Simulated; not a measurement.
Input and command of a calculation (plane waves; scalar-relativistic PAW potentials unless the input names others):

```yaml
crystal:
  lattice:
    - [4.3413901144, 0.0, 0.0]
    - [-2.1706950572, 3.7597541268, 0.0]
    - [0.0, 0.0, 7.6750113393]
  atoms:
    - { symbol: W, position: [0.3333333333, 0.6666666667, 0.25] }
    - { symbol: W, position: [0.6666666667, 0.3333333333, 0.75] }
    - { symbol: S, position: [0.0, 0.0, 0.25] }
    - { symbol: S, position: [0.0, 0.0, 0.75] }
    - { symbol: S, position: [0.3333333333, 0.6666666667, 0.5838199963] }
    - { symbol: S, position: [0.6666666667, 0.3333333333, 0.0838199963] }
    - { symbol: S, position: [0.3333333333, 0.6666666667, 0.9161800037] }
    - { symbol: S, position: [0.6666666667, 0.3333333333, 0.4161800037] }
basis:
  ecutwfc: 500
kpoints:
  mp_grid: { grid: [12, 12, 6] }
hamiltonian:
  xc: r2scan
  hubbard: { sites: [{ species: W, l: f, u_eff: 4.0 }] }
scf:
  occupations: { method: gaussian, width: 0.1 }
  max_iter: 80
output:
  forces: true
  eigenvalues: true
  stress: true
```

```bash
dft run input.yaml --threads 1 --pin off --max-ram 2560MiB --backend cpu --events-out ev --progress --plain --runs-dir out
```

Problem. What is wrong with this input?

Solution. The program refuses it, because of a U on a shell that isn't there (hamiltonian.hubbard: not typed → {"sites": [{"species": "W", "l": "f", "u_eff": 4.0}]}). Without that key it is accepted.

Abridged log:
```
Error: inconsistent input (hamiltonian.hubbard.sites[].l, hamiltonian.hubbard.sites[].shell): hamiltonian.hubbard: the W pseudopotential carries no l=3 pseudo-atomic shell — pick an l its table provides
```